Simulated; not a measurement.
A Hf vacancy next to H started in the widest void in orthorhombic Pca2_1 HfO2, 96 atoms, charge −2

All numbers below come from DFT, PBEsol, PAW, plane waves.

Command:

```sh
dft run in.yaml --threads 8 --pin off --max-ram 118750MiB --runs-dir r --events-out ev --progress --plain --backend cuda --devices 0, --max-vram 170GiB
```

The input less its lattice and atoms (starting moments on atoms near the defect: 1 μB in all):

```yaml
crystal:
  symmetry: { detect: false }
kpoints:
  mp_grid: { grid: [1, 1, 1], shift: [0.25, 0.25, 0.25] }
hamiltonian:
  xc: pbesol
total_charge: -2
magnetization:
  spin_polarized: true
scf:
  occupations: { method: fermi_dirac, width: 0.01 }
relax:
  f_tol: 0.03
  max_steps: 80
  escape_saddle: false
  adjacent_minimum: "off"
output:
  forces: true
  eigenvalues: true
  populations: true
  charged_corrections: { epsilon: 28 }
```

Start:

```
Hf O H
1.0
    10.45658    0.00000    0.00000
     0.00000   10.03455    0.00000
     0.00000    0.00000   10.08314
Hf O H
31 64 1
Direct
  0.01452 0.13515 0.12551
  0.01620 0.13336 0.62163
  0.01842 0.63583 0.12108
  0.01732 0.63108 0.62500
  0.51530 0.13203 0.12051
  0.51752 0.13759 0.62265
  0.51312 0.63633 0.12336
  0.48657 0.36883 0.37228
  0.48296 0.36559 0.87524
  0.48269 0.86721 0.37355
  0.48367 0.86769 0.87681
  0.98213 0.36569 0.37414
  0.98350 0.36781 0.87430
  0.98736 0.86750 0.37344
  0.97978 0.86769 0.87327
  0.26794 0.36744 0.12792
  0.26427 0.36562 0.62490
  0.26726 0.86389 0.12303
  0.26576 0.86381 0.62420
  0.76799 0.36479 0.12643
  0.76405 0.36572 0.62868
  0.76985 0.86513 0.12370
  0.76487 0.86475 0.61974
  0.23216 0.13170 0.37765
  0.23311 0.13492 0.87183
  0.23165 0.63237 0.37170
  0.23452 0.63479 0.87285
  0.73705 0.13396 0.37620
  0.73369 0.13082 0.87514
  0.73306 0.63394 0.37438
  0.73038 0.63480 0.87219
  0.18191 0.03558 0.05751
  0.18265 0.03691 0.55485
  0.18523 0.53564 0.05327
  0.18569 0.53685 0.55629
  0.68512 0.03846 0.05445
  0.68860 0.03483 0.55546
  0.68399 0.53336 0.05545
  0.68496 0.53568 0.55342
  0.32041 0.46522 0.30462
  0.31378 0.46187 0.80765
  0.31772 0.96226 0.30590
  0.31553 0.96595 0.80468
  0.82055 0.46181 0.30747
  0.81607 0.46360 0.80396
  0.81540 0.96416 0.30653
  0.81469 0.96925 0.80579
  0.43175 0.46395 0.05634
  0.43205 0.46243 0.55678
  0.43900 0.96222 0.05579
  0.43328 0.96609 0.55558
  0.93275 0.46167 0.05185
  0.93329 0.46455 0.55614
  0.93136 0.96145 0.05267
  0.93254 0.96868 0.55459
  0.06735 0.03425 0.30435
  0.06739 0.03635 0.80563
  0.06451 0.53857 0.30628
  0.06546 0.53434 0.80440
  0.56572 0.03600 0.30687
  0.56692 0.03537 0.80652
  0.56539 0.53763 0.30343
  0.56622 0.53933 0.80637
  0.38774 0.23068 0.25038
  0.38290 0.22796 0.74980
  0.38265 0.73093 0.24941
  0.38198 0.72923 0.74842
  0.87879 0.22919 0.24791
  0.88485 0.23298 0.74524
  0.88009 0.73166 0.25296
  0.88360 0.73057 0.74922
  0.13168 0.26917 0.24868
  0.13012 0.27118 0.74695
  0.13247 0.77079 0.24913
  0.13152 0.77203 0.74520
  0.63283 0.26990 0.25236
  0.63120 0.26789 0.75266
  0.63174 0.76934 0.24800
  0.63030 0.77155 0.74635
  0.11652 0.27247 0.50396
  0.12070 0.26964 0.99858
  0.11411 0.77238 0.49905
  0.11433 0.76999 0.99818
  0.61724 0.27062 0.50224
  0.62067 0.27164 0.00421
  0.61538 0.77002 0.49859
  0.62023 0.77118 0.99511
  0.36682 0.22994 0.49987
  0.36723 0.23247 0.99606
  0.36677 0.72826 0.50084
  0.36546 0.73357 0.00362
  0.86685 0.22677 0.49593
  0.86578 0.23360 0.00092
  0.86921 0.72907 0.49984
  0.86715 0.72874 0.00132
  0.50838 0.64288 0.61647
```

Steps:

```tsv
step	energy less the first (eV)	largest force component (eV/Å)
start	0.000	2.794
1	-2.181	1.212
2	-2.781	1.680
3	-3.515	2.805
4	-4.403	3.819
5	-5.237	3.348
6	-5.340	6.654
7	-5.734	0.983
8	-5.793	0.337
9	-5.832	0.172
10	-5.867	0.147
11	-5.886	0.251
12	-5.895	0.328
13	-5.911	0.135
14	-5.914	0.073
15	-5.916	0.039
16	-5.916	0.022
```

End:

```xyz
96
Lattice="10.4566 0.0000 0.0000 0.0000 10.0346 0.0000 0.0000 0.0000 10.0831" Properties=species:S:1:pos:R:3 pbc="T T T"
Hf    0.1865    1.3372    1.2521
Hf    0.1565    1.3486    6.2812
Hf    0.1920    6.3742    1.2421
Hf    0.1722    6.3760    6.2692
Hf    5.4030    1.2925    1.2844
Hf    5.3853    1.3585    6.3121
Hf    5.4127    6.3637    1.1584
Hf    5.0811    3.6893    3.7483
Hf    5.0105    3.6364    8.9002
Hf    5.0761    8.6170    3.8028
Hf    5.0651    8.6165    8.7099
Hf   10.2842    3.6924    3.7745
Hf   10.2657    3.6977    8.7989
Hf   10.2817    8.6839    3.7635
Hf   10.2855    8.7211    8.7960
Hf    2.7632    3.6912    1.2901
Hf    2.7683    3.6949    6.3118
Hf    2.8270    8.7018    1.2324
Hf    2.8237    8.6551    6.2778
Hf    8.0402    3.6304    1.2792
Hf    7.9829    3.7233    6.2725
Hf    8.0122    8.6929    1.2561
Hf    7.9744    8.6613    6.2606
Hf    2.4605    1.3246    3.7939
Hf    2.4403    1.3449    8.8021
Hf    2.4659    6.3920    3.7562
Hf    2.4627    6.4162    8.7558
Hf    7.6626    1.3206    3.8127
Hf    7.6504    1.3536    8.8037
Hf    7.6079    6.3634    3.8288
Hf    7.6951    6.4682    8.7677
O     1.9296    0.3671    0.5444
O     1.9147    0.3658    5.6001
O     1.9450    5.3953    0.5677
O     1.9516    5.4060    5.6129
O     7.1835    0.3894    0.5816
O     7.1816    0.4336    5.6822
O     7.2131    5.3844    0.5470
O     7.2009    5.3184    5.4969
O     3.2822    4.6394    3.1361
O     3.3354    4.6626    8.1578
O     3.3261    9.7009    3.0206
O     3.3301    9.7263    8.0963
O     8.5598    4.6741    3.0355
O     8.5132    4.7142    8.0878
O     8.5310    9.6802    3.0799
O     8.5503    9.7091    8.1534
O     4.5357    4.5731    0.7118
O     4.5611    4.6197    5.6226
O     4.5549    9.6705    0.5196
O     4.5415    9.7249    5.5759
O     9.7662    4.6706    0.5429
O     9.8113    4.6419    5.6054
O     9.7876    9.6731    0.5695
O     9.7526    9.6939    5.5748
O     0.6988    0.3581    3.0767
O     0.6877    0.3903    8.1165
O     0.6927    5.3817    3.0590
O     0.7048    5.3880    8.1127
O     5.9266    0.3386    3.0907
O     5.9126    0.3910    8.1334
O     5.9166    5.3607    3.0134
O     5.8655    5.5016    8.8218
O     4.0201    2.3028    2.5378
O     3.9738    2.3136    7.5707
O     4.0135    7.2929    2.4559
O     3.8948    7.3606    7.5620
O     9.2459    2.3007    2.5183
O     9.2199    2.3213    7.5657
O     9.2436    7.3424    2.4984
O     9.2468    7.3614    7.5310
O     1.3962    2.6933    2.5408
O     1.3768    2.7366    7.5665
O     1.4021    7.7448    2.4978
O     1.3432    7.7707    7.5334
O     6.6432    2.6954    2.5470
O     6.5722    2.8077    7.5958
O     6.5949    7.6837    2.4485
O     6.6622    7.7894    7.5895
O     1.2193    2.7191    5.0489
O     1.2074    2.7305    0.0030
O     1.2047    7.7273    5.0220
O     1.2486    7.7429   10.0570
O     6.4217    2.6910    5.0413
O     6.4510    2.7050    0.0433
O     6.6292    7.9267    4.9083
O     6.4973    7.8007   10.0732
O     3.8211    2.3601    5.0564
O     3.8234    2.3016    0.0136
O     3.7509    7.4455    4.9229
O     3.8677    7.3176   10.0562
O     9.0600    2.3328    5.0291
O     9.0703    2.3094   10.0796
O     9.1158    7.2929    5.0297
O     9.0854    7.3365   10.0619
H     4.8575    5.5232    5.8531
```

The run converged.

Time: 29 s of wall time on one NVIDIA GB200 with 8 processor threads, on a host shared with other runs; peak host memory 2.2 GiB.

(1) How much energy did the relaxation gain, and which atom moved most?

The moment started at 1 μB and ended at 1.0 μB; no other spin state is shown. The one k point has no symmetry partners, which can distort the end along one axis.

## Answers

(1) 5.92 eV in 16 steps, from a start with small random displacements (neighbours that lie too close to an added atom are first pushed off); atom 96 (H) moved 1.10 Å, the median atom 0.05 Å (drift of the whole cell removed).
